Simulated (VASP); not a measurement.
MgF2 in VASP 6.6.1, single-point calculation

INCAR

```
LREAL = .FALSE.
IBRION = -1
GGA = CA
ENCUT = 520
NSW = 0
ISMEAR = 0
PREC = Accurate
NELM = 80
NBANDS = 15
LCHARG = .FALSE.
ISYM = 1
ISIF = 2
EDIFF = 1E-7
LWAVE = .FALSE.
LASPH = .TRUE.
SIGMA = 0.01
```

KPOINTS

```
KPOINTS created by Atomic Simulation Environment
0
Gamma
10 10 10
0 0 0
```

POSCAR

```
Mg F
 1.0000000000000000
    -0.0000000000000000    2.4613375093238576    2.4613375093238576
     2.4613375093238576    0.0000000000000000    2.4613375093238576
     2.4613375093238576    2.4613375093238576    0.0000000000000000
 Mg  F
   1   2
Cartesian
 -0.0000000000000000  0.0000000000000000  0.0000000000000000
  1.2306687546619288  1.2306687546619288  1.2306687546619288
  3.6920062639857858  3.6920062639857858  3.6920062639857858
```

The recommended LDA PAW datasets give the neutral cell 16 valence electrons.

Command

```
mpirun -np 1 vasp_std
```

Problem. Predict the outcome of this run.

Solution. It converged. Results: gap between bands v and c on the k mesh 6.14 eV; least direct gap on the k mesh 6.83 eV; pressure -7.7 GPa. Band v is the last that the valence electrons fill when counted band by band, and c is the next.

OSZICAR

```
N       E                     dE             d eps       ncg     rms          rms(c)
DAV:   1     0.550929060961E+02    0.55093E+02   -0.93119E+03  1578   0.101E+03
DAV:   2    -0.165965799919E+02   -0.71689E+02   -0.68553E+02  1830   0.223E+02
DAV:   3    -0.184794306825E+02   -0.18829E+01   -0.18806E+01  1606   0.333E+01
DAV:   4    -0.184854476239E+02   -0.60169E-02   -0.60168E-02  1844   0.219E+00
DAV:   5    -0.184854708014E+02   -0.23178E-04   -0.23178E-04  1592   0.127E-01    0.667E+00
DAV:   6    -0.172101822146E+02    0.12753E+01   -0.28167E+00  1683   0.160E+01    0.197E+00
DAV:   7    -0.171705285130E+02    0.39654E-01   -0.40449E-02  1557   0.163E+00    0.124E+00
DAV:   8    -0.171501123726E+02    0.20416E-01   -0.22723E-02  1648   0.171E+00    0.181E-01
DAV:   9    -0.171499222131E+02    0.19016E-03   -0.15274E-03  1802   0.373E-01    0.620E-02
DAV:  10    -0.171499301373E+02   -0.79242E-05   -0.12479E-04  1557   0.115E-01    0.625E-03
DAV:  11    -0.171499302463E+02   -0.10896E-06   -0.42193E-06  1753   0.197E-02    0.587E-03
DAV:  12    -0.171499299116E+02    0.33474E-06   -0.52105E-07  1739   0.711E-03    0.169E-03
DAV:  13    -0.171499298729E+02    0.38641E-07   -0.18252E-07  1140   0.423E-03
   1 F= -.17149930E+02 E0= -.17149930E+02  d E =-.216033E-56
```

Standard output (part)

```
POSCAR found type information on POSCAR MgF
 POSCAR found :  2 types and       3 ions
 LDA part: xc-table for (Slater(with rela. corr.)+CA(PZ))
 , standard interpolation
 POSCAR, INCAR and KPOINTS ok, starting setup
 WAVECAR not read
 entering main loop
```

On sound settings LDA gives a gap of 6.14 eV on its mesh and a pressure of -7.7 GPa for the intended cell.

Time and hardware: the VASP run behind this (3 atoms in its input) took 20 s of wall time on one MPI rank of Intel Xeon Platinum 8488C. The host was shared, so the time is rough.
